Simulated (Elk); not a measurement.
# Band table of Sr (fcc type), speed of light × 2

```
Sr
1.0
     0.00000    2.90281    2.90281
     2.90281    0.00000    2.90281
     2.90281    2.90281    0.00000
Sr
1
Direct
  0.00000 0.00000 0.00000
```

The cell is held at a set volume and isn't relaxed, so it needn't be at zero pressure.

All numbers are LDA results (with spin–orbit coupling) from Elk 11.2.3 (with local patches), with a Γ-centred 12×12×12 k mesh, Fermi–Dirac smearing of 0.082 eV, R·Kmax = 7.5, lmax = 8, sphere radii Sr 2.60 bohr, no spin polarisation. Methods: all-electron APW+lo with Dirac cores.

This run: fcc, speed of light scaled by 2.

The speed of light is scaled for the sake of the experiment; factors under 1 make relativity stronger than in nature.

Elk's basis wasn't converged run by run.

Path points, in fractions of the reciprocal vectors: Γ (0.000, 0.000, 0.000), X (0.500, 0.000, 0.500), U (0.625, 0.250, 0.625), K (0.375, 0.375, 0.750), L (0.500, 0.500, 0.500), W (0.500, 0.250, 0.750). The distance column jumps between branches of the path. Levels in eV from the Fermi level; bands 3 to 24, counted from the lowest band of the run. The gap is under 0.03 eV.

```
# k(1/Å) point b3 b4 b5 b6 b7 b8 b9 b10 b11 b12 b13 b14 b15 b16 b17 b18 b19 b20 b21 b22 b23 b24
0.000 Γ -18.30 -18.30 -18.01 -18.01 -18.01 -18.01 -3.69 -3.69 2.27 2.27 2.27 2.27 2.28 2.28 3.90 3.90 3.90 3.90 7.43 7.43 9.75 9.75
0.155 - -18.31 -18.31 -18.03 -18.03 -18.02 -18.02 -3.57 -3.57 2.10 2.10 2.34 2.34 2.34 2.34 3.68 3.68 3.95 3.95 7.76 7.76 9.46 9.46
0.309 - -18.33 -18.33 -18.06 -18.06 -18.04 -18.04 -3.22 -3.22 1.67 1.67 2.53 2.53 2.54 2.54 3.12 3.12 4.09 4.09 8.60 8.60 9.24 9.24
0.464 - -18.37 -18.37 -18.10 -18.10 -18.06 -18.06 -2.67 -2.67 1.18 1.18 2.42 2.42 2.86 2.86 2.87 2.87 4.30 4.30 9.38 9.38 9.71 9.71
0.618 - -18.41 -18.41 -18.15 -18.15 -18.08 -18.08 -1.99 -1.99 0.74 0.74 1.80 1.80 3.33 3.33 3.34 3.34 4.56 4.56 8.88 8.88 8.92 8.92
0.773 - -18.45 -18.45 -18.19 -18.19 -18.11 -18.11 -1.34 -1.34 0.41 0.41 1.41 1.41 3.94 3.94 3.96 3.96 4.81 4.81 7.78 7.78 7.82 7.82
0.928 - -18.48 -18.48 -18.21 -18.21 -18.12 -18.12 -0.92 -0.92 0.20 0.20 1.35 1.35 4.69 4.69 4.71 4.71 5.01 5.01 6.68 6.68 6.71 6.71
1.082 X -18.49 -18.49 -18.22 -18.22 -18.13 -18.13 -0.80 -0.80 0.12 0.12 1.41 1.41 5.08 5.08 5.41 5.41 5.42 5.42 5.85 5.85 5.89 5.89
1.210 - -18.49 -18.49 -18.22 -18.22 -18.13 -18.13 -0.72 -0.72 0.15 0.15 1.35 1.35 4.63 4.63 5.34 5.34 5.40 5.40 5.54 5.54 6.41 6.41
1.337 - -18.48 -18.48 -18.22 -18.22 -18.13 -18.13 -0.51 -0.51 0.20 0.20 1.19 1.19 4.04 4.04 4.76 4.76 5.15 5.15 5.91 5.91 7.27 7.27
1.465 U -18.48 -18.48 -18.23 -18.23 -18.13 -18.13 -0.20 -0.20 0.17 0.17 1.01 1.01 3.55 3.55 4.39 4.39 4.85 4.85 6.46 6.46 7.57 7.57
2.128 K -18.48 -18.48 -18.23 -18.23 -18.13 -18.13 -0.20 -0.20 0.17 0.17 1.01 1.01 3.55 3.55 4.39 4.39 4.85 4.85 6.46 6.46 7.57 7.57
2.271 - -18.47 -18.47 -18.22 -18.22 -18.12 -18.12 -0.18 -0.18 0.27 0.27 0.85 0.85 3.13 3.13 4.43 4.43 4.54 4.54 7.20 7.20 7.28 7.28
2.415 - -18.46 -18.46 -18.21 -18.21 -18.10 -18.10 -0.77 -0.77 0.79 0.79 0.79 0.79 2.89 2.89 3.96 3.96 5.17 5.17 6.80 6.80 8.02 8.02
2.558 - -18.44 -18.44 -18.18 -18.18 -18.08 -18.08 -1.48 -1.48 0.85 0.85 1.35 1.35 2.82 2.82 3.51 3.51 5.33 5.33 6.96 6.96 8.86 8.86
2.702 - -18.40 -18.40 -18.14 -18.14 -18.06 -18.06 -2.18 -2.18 1.05 1.05 1.88 1.88 2.92 2.92 3.09 3.09 4.72 4.72 7.76 7.76 9.54 9.54
2.845 - -18.37 -18.37 -18.10 -18.10 -18.04 -18.04 -2.80 -2.80 1.37 1.37 2.27 2.27 2.75 2.75 3.15 3.15 4.17 4.17 8.17 8.17 9.26 9.26
2.989 - -18.33 -18.33 -18.06 -18.06 -18.02 -18.02 -3.28 -3.28 1.77 1.77 2.39 2.39 2.49 2.49 3.48 3.48 3.91 3.91 8.40 8.40 8.63 8.63
3.132 - -18.31 -18.31 -18.03 -18.03 -18.02 -18.02 -3.59 -3.59 2.12 2.12 2.32 2.32 2.33 2.33 3.77 3.77 3.89 3.89 7.71 7.71 9.29 9.29
3.276 Γ -18.30 -18.30 -18.01 -18.01 -18.01 -18.01 -3.69 -3.69 2.27 2.27 2.27 2.27 2.28 2.28 3.90 3.90 3.90 3.90 7.43 7.43 9.75 9.75
3.432 - -18.31 -18.31 -18.03 -18.03 -18.02 -18.02 -3.57 -3.57 2.10 2.10 2.33 2.33 2.34 2.34 3.82 3.82 3.82 3.82 7.75 7.75 9.15 9.15
3.588 - -18.33 -18.33 -18.07 -18.07 -18.02 -18.02 -3.21 -3.21 1.68 1.68 2.45 2.45 2.46 2.46 3.71 3.71 3.71 3.71 8.03 8.03 8.75 8.75
3.744 - -18.38 -18.38 -18.11 -18.11 -18.03 -18.03 -2.66 -2.66 1.21 1.21 2.45 2.45 2.46 2.46 3.84 3.84 3.85 3.85 7.30 7.30 9.25 9.25
3.900 - -18.43 -18.43 -18.15 -18.15 -18.05 -18.05 -2.02 -2.02 0.79 0.79 2.30 2.30 2.31 2.31 4.28 4.28 4.29 4.29 6.72 6.72 8.45 8.45
4.057 - -18.47 -18.47 -18.17 -18.17 -18.05 -18.05 -1.44 -1.44 0.47 0.47 2.16 2.16 2.17 2.17 4.81 4.81 4.82 4.82 6.37 6.37 7.51 7.51
4.213 L -18.49 -18.49 -18.18 -18.18 -18.06 -18.06 -1.17 -1.17 0.33 0.33 2.11 2.11 2.11 2.11 5.06 5.06 5.07 5.07 6.25 6.25 7.14 7.14
4.340 - -18.49 -18.49 -18.18 -18.18 -18.06 -18.06 -1.08 -1.08 0.30 0.30 1.98 1.98 2.18 2.18 5.02 5.02 5.11 5.11 6.14 6.14 7.41 7.41
4.468 - -18.48 -18.48 -18.19 -18.19 -18.08 -18.08 -0.83 -0.83 0.22 0.22 1.66 1.66 2.39 2.39 4.87 4.87 5.24 5.24 5.91 5.91 8.09 8.09
4.595 - -18.47 -18.47 -18.21 -18.21 -18.10 -18.10 -0.44 -0.44 0.13 0.13 1.28 1.28 2.67 2.67 4.59 4.59 5.45 5.45 5.76 5.76 8.70 8.70
4.723 - -18.47 -18.47 -18.22 -18.22 -18.13 -18.13 0.01 0.01 0.04 0.04 0.96 0.96 2.82 2.82 4.50 4.50 5.70 5.70 5.71 5.71 7.88 7.88
4.851 - -18.47 -18.47 -18.22 -18.22 -18.15 -18.15 -0.02 -0.02 0.45 0.45 0.74 0.74 2.64 2.64 4.94 4.94 5.72 5.72 5.91 5.91 6.90 6.90
4.978 W -18.47 -18.47 -18.22 -18.22 -18.16 -18.16 -0.04 -0.04 0.65 0.65 0.66 0.66 2.47 2.47 5.41 5.41 5.98 5.98 5.98 5.98 6.00 6.00
5.113 - -18.48 -18.48 -18.22 -18.22 -18.15 -18.15 -0.19 -0.19 0.44 0.44 0.91 0.91 2.80 2.80 5.42 5.42 5.86 5.86 5.98 5.98 6.02 6.02
5.249 - -18.48 -18.48 -18.22 -18.22 -18.14 -18.14 -0.49 -0.49 0.27 0.27 1.15 1.15 3.56 3.56 5.41 5.41 5.66 5.66 5.95 5.95 5.97 5.97
5.384 - -18.49 -18.49 -18.22 -18.22 -18.13 -18.13 -0.71 -0.71 0.16 0.16 1.34 1.34 4.48 4.48 5.41 5.41 5.48 5.48 5.89 5.89 5.92 5.92
5.519 X -18.49 -18.49 -18.22 -18.22 -18.13 -18.13 -0.80 -0.80 0.12 0.12 1.41 1.41 5.08 5.08 5.41 5.41 5.42 5.42 5.85 5.85 5.89 5.89
```

Time and hardware: the Elk run behind this took 67 s on one thread of Intel Xeon Platinum 8259CL (Skylake/Cascade Lake). Command: `OMP_NUM_THREADS=1 elk`. The host was shared with other jobs, which can slow a run.
